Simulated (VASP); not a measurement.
Here is a VASP 6.6.1 calculation.

The input INCAR:

```
PREC = Accurate
ENCUT = 520
EDIFF = 1E-6
ISMEAR = 1
SIGMA = 0.1
LREAL = F
LASPH = T
NELM = 120
ALGO = Normal
ISIF = 2
LWAVE = F
LCHARG = F
LDIPOL = T
IDIPOL = 3
DIPOL = 0.5 0.5 0.500
GGA = PE
IBRION = 2
NSW = 90
EDIFFG = -0.01
KPAR = 2
```

Contents of KPOINTS:

```
regular mesh
0
Gamma
  13 10 1
```

The input POSCAR:

```
AlFe
1.0
    2.8682400000      0.0000000000      0.0000000000
    0.0000000000      4.0563038900      0.0000000000
    0.0000000000      0.0000000000     20.0844055900
Fe Al
4 4
Direct
    0.0000000000      0.0000000000      0.3485291100
    0.0000000000      0.5000000000      0.4495113800
    0.0000000000      0.0000000000      0.5504936500
    0.0000000000      0.5000000000      0.6514708900
    0.5000000000      0.5000000000      0.3485291100
    0.5000000000      0.0000000000      0.4495113800
    0.5000000000      0.5000000000      0.5504936500
    0.5000000000      0.0000000000      0.6514708900
```

Potentials or basis: VASP PAW PBE potentials, release 64 (Fe, Al).

The run is started by

```console
$ cat potpaw_PBE.64/Fe/POTCAR potpaw_PBE.64/Al/POTCAR > POTCAR
$ mpirun -np 2 vasp_std > vasp.out
```

Q: Predict the band gap on the k mesh.

A: None (metal or under the smearing width).

Q: Estimate the energy gained by relaxing.

A: 2.8 meV/atom.

Step by step:
| step | energy change (eV) | largest force (eV/Å) | pressure (GPa) |
| --- | --- | --- | --- |
| 1 | 0.0000 | 0.2209 | -1.78 |
| 2 | -0.0100 | 0.1630 | -1.78 |
| 3 | -0.0150 | 0.1133 | -1.75 |
| 4 | -0.0171 | 0.0618 | -1.69 |
| 5 | -0.0175 | 0.1005 | -1.68 |
| 6 | -0.0190 | 0.0746 | -1.69 |
| 7 | -0.0216 | 0.0193 | -1.71 |
| 8 | -0.0219 | 0.0296 | -1.70 |
| 9 | -0.0220 | 0.0203 | -1.68 |
| 10 | -0.0221 | 0.0146 | -1.65 |
| 11 | -0.0221 | 0.0049 | -1.69 |

Spin polarisation is off, so any magnetic state and its effect on volume and gap are missing.

The PBE relaxation behind this (8 atoms in its input) needed 12 min of wall time on 2 MPI ranks of AMD EPYC 9R45 (Zen 5). The host was shared, so the time is rough.
